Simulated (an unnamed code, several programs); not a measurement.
Energy against volume for an ordered 4-atom cell of LaLuN₂ on the rocksalt lattice (P4/mmm), at fixed shape and fractional coordinates, computed by several methods (PBE and r2SCAN, where shown, with plane waves in the unnamed code); the cell shown is that of r2SCAN. With free coordinates or axes held, a curve is too stiff, and on another method's shape its minimum isn't the method's own volume. The symmetry is P4/mmm (No. 123, tetragonal); a = 3.576 Å, c = 5.054 Å in the conventional setting, 16.16 Å³ an atom. La has 6 N at 2.53 Å; N has 2 La at 2.53 Å and 4 Lu at 2.53 Å; Lu has 6 N at 2.53 Å; N has 2 Lu at 2.53 Å and 4 La at 2.53 Å. The calculation is spin-unpolarised, and the structure need not be a phase that has been made. Energies count from each curve's lowest point; fits are third-order Birch-Murnaghan.

```
La N Lu
1.0
     3.57611    0.00000    0.00000
     0.00000    3.57611    0.00000
     0.00000    0.00000    5.05424
La N Lu
1 2 1
Direct
  0.00000 0.00000 0.00000
  0.00000 0.00000 0.50000
  0.50000 0.50000 0.00000
  0.50000 0.50000 0.50000
```

r2SCAN, on the shape of its own relaxed cell:

| V (Å³/atom) | E (meV/atom) |
| --- | --- |
| 15.190 | 30.01 |
| 15.674 | 7.20 |
| 16.159 | 0.00 |
| 16.644 | 6.24 |
| 17.129 | 23.76 |

V₀ = 16.16 Å³ an atom and B₀ = 146 GPa.

light PBE (260 eV and a coarse mesh), on the shape of the cell shown:

| V (Å³/atom) | E (meV/atom) |
| --- | --- |
| 14.866 | 49.77 |
| 15.513 | 5.57 |
| 16.159 | 0.00 |
| 16.805 | 2.37 |
| 17.452 | 9.73 |
| 18.098 | 57.89 |

The points scatter about the fit by more than 0.3 meV an atom, since at so low a cutoff the number of plane waves jumps with the volume, so no fit is quoted.

PBE, on the shape of its own relaxed cell:

| V (Å³/atom) | E (meV/atom) |
| --- | --- |
| 15.316 | 28.28 |
| 15.805 | 6.79 |
| 16.294 | 0.00 |
| 16.782 | 6.05 |
| 17.271 | 23.03 |

V₀ = 16.30 Å³ an atom and B₀ = 139 GPa.

Wall times with 4 atoms in the input, where recorded: PBE single point (11 runs), 0.7 to 2.7 s each; r2SCAN single point (5 runs), 5.6 to 6.7 s each. They ran on 2 threads of Arm Neoverse V1. Launch command: `dft run input.yaml --threads 2 --pin off --max-ram 2764MiB --backend cpu --events-out ev --progress --plain --runs-dir out`. The times give a sense of scale, and aren't a controlled comparison. The hosts were shared with other jobs. The unnamed code was a development build.
